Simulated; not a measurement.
## SiC with vanadium replacing Si — gradients around a point defect

Defect: vanadium replacing Si, cell charge +1, 54 atoms; a supercell of SiC (zinc blende type, F-43m) built from a Materials Project structure (computed, not necessarily an observed phase), with the ions relaxed around the defect (PBE).

```cif
data_VSi26C27
_symmetry_space_group_name_H-M 'F-43m'
_symmetry_Int_Tables_number 216
_cell_length_a 13.0620
_cell_length_b 13.0620
_cell_length_c 13.0620
_cell_angle_alpha 90.000
_cell_angle_beta 90.000
_cell_angle_gamma 90.000
loop_
_atom_site_label
_atom_site_type_symbol
_atom_site_symmetry_multiplicity
_atom_site_Wyckoff_symbol
_atom_site_fract_x
_atom_site_fract_y
_atom_site_fract_z
V V 4 d 0.2500 0.7500 0.2500
Si2 Si 48 h 0.4176 0.7515 0.4176
Si5 Si 16 e 0.5836 0.5836 0.4164
Si9 Si 16 e 0.9167 0.4167 0.5833
Si15 Si 24 g 0.7500 0.4163 0.7500
C28 C 4 a 0.0000 0.0000 0.0000
C29 C 48 h 0.1667 0.0002 0.1667
C32 C 16 e 0.3348 0.8348 0.1652
C36 C 16 e 0.6667 0.6667 0.3333
C42 C 24 f 0.5000 0.6665 0.5000
```

One atom of each set is listed; the run and its k-mesh use a cell of 54 atoms with edges of 9.24, 9.24, 9.24 Å.

Computed with an electronic-structure code: DFT, r2SCAN, plane waves and PAW, scalar-relativistic, 500 eV cutoff, Γ-centred 3×3×3 k-points, Fermi–Dirac smearing 0.01 eV, cell charge +1.

V_zz is the principal component of the electric field gradient with the largest magnitude, η = (V_xx − V_yy)/V_zz and C_Q = eQV_zz/h.

Moments used: Q(51V) = -52.00 mb. A dash for C_Q marks nuclei without such a moment.

(1) What gradients do the nuclei at and around the defect feel?

Answers

(1) The run is not spin-polarised.

```csv
site,atoms alike,distance (Å),V_zz (10²¹ V/m²),η,C_Q (MHz)
V,1,0.00,0.00,–,0
C32,4,1.92,-0.53,0.00,–
Si2,12,3.10,1.63,0.10,–
C29,12,3.61,0.060,0.87,–
Si15,6,4.36,-0.23,0.64,–
C42,6,4.75,0.29,0.61,–
Si5,4,5.33,-0.23,0.00,–
C36,4,5.66,-0.020,0.00,–
```

The nearest sites are listed, then the nearest (where missing) and the farthest of each element: 8 of 10 sites, with |V_zz| up to 0.13 on the others.

In the pure host every site is cubic and has no gradient, so all of these come from the defect and its images; values under about 0.05 can also be noise of the relaxation.

The impurity has 4 C at 1.92 Å.

The defect repeats with the cell of 54 atoms, so it feels its images. C42, Si5 and C36 lie about as near to a second image as to the first, so V_zz and η there (zeros too) aren't those beside a lone defect. The relaxation keeps the site symmetry -43m of the start, so the impurity can't leave its site; a start off the site could end lower. A uniform background compensates the cell's charge. Where η is near 1 the sign of V_zz means little.

The run took 2.4 min of wall time (2.4 min of CPU time) and 2.3 GiB at its peak, on 1 thread of Arm Neoverse V2 (aarch64; 8 cores open to the job, memory cap 3.0 GiB, no GPU), a shared host with a load of 0.5 a core.
